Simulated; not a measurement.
Method: DFT PBE, scalar-relativistic, plane waves, PAW. All cells share a 420 eV cutoff and Γ-centred k meshes spaced at most about 0.3 Å⁻¹ (about 0.25 or finer for metals, 2π included). No spin polarisation.

All energies are static (0 K, no zero-point motion).

Two relaxed structures of HfZr₂Te₆:

A.

```cif
data_structure
_symmetry_space_group_name_H-M 'P-3m1'
_symmetry_Int_Tables_number 164
_cell_length_a 3.9715
_cell_length_b 3.9715
_cell_length_c 21.3606
_cell_angle_alpha 90.000
_cell_angle_beta 90.000
_cell_angle_gamma 120.000
_cell_volume 291.78
loop_
_atom_site_label
_atom_site_type_symbol
_atom_site_symmetry_multiplicity
_atom_site_Wyckoff_symbol
_atom_site_fract_x
_atom_site_fract_y
_atom_site_fract_z
_atom_site_occupancy
Zr1 Zr 2 c 0.00000 0.00000 0.83460 1
Hf1 Hf 1 b 0.00000 0.00000 0.50000 1
Te1 Te 2 d 0.33333 0.66667 0.91892 1
Te2 Te 2 d 0.33333 0.66667 0.24981 1
Te3 Te 2 d 0.33333 0.66667 0.58311 1
```

B.

```cif
data_structure
_symmetry_space_group_name_H-M 'R-3:H'
_symmetry_Int_Tables_number 148
_cell_length_a 6.8936
_cell_length_b 6.8936
_cell_length_c 21.3105
_cell_angle_alpha 90.000
_cell_angle_beta 90.000
_cell_angle_gamma 120.000
_cell_volume 877.04
loop_
_atom_site_label
_atom_site_type_symbol
_atom_site_symmetry_multiplicity
_atom_site_Wyckoff_symbol
_atom_site_fract_x
_atom_site_fract_y
_atom_site_fract_z
_atom_site_occupancy
Zr1 Zr 6 c 0.00000 0.00000 0.33331 1
Hf1 Hf 3 a 0.00000 0.00000 0.00000 1
Te1 Te 18 f 0.99791 0.66454 0.24948 1
```

Problem. Which placement of the atoms is lower in energy, and by how much?

Solution. They are level within the accuracy (under 1 meV/atom apart). The two share one framework of sites and differ in which element sits where. A has Zr and Hf ordered on cadmium iodide sites, space group P-3m1 (No. 164), 32.4 Å³/atom and no gap on its mesh; B has Zr and Hf ordered on cadmium iodide sites, space group R-3 (No. 148), 32.5 Å³/atom and no gap. Counting Te atoms around Hf and Zr (those within 1.25 times the shortest such distance or 1.15 times the sum of covalent radii), A and B both have Hf 6, Zr 6. In A, Zr is surrounded by 6 Te at 2.92 Å; around Hf lie 6 Te at 2.90 Å; Te on its first site has 3 Zr at 2.92 Å; 2 more sites not described. In B, Zr has 6 Te at 2.92 Å; around Hf lie 6 Te at 2.90 Å; Te is surrounded by 1 Hf at 2.90 Å and 2 Zr at 2.92 Å. Both come from invented guesses.

The k mesh leaves some 4 meV/atom of noise in the energy of each metallic cell. No dispersion correction is applied, so the spacing and binding between layers, chains or molecules are poorly described (P-3m1, R-3), and this can change margins and order among such cells. These runs have no spin–orbit coupling, which can matter for Hf and Te. Cells relaxed within their symmetry can be saddle points.
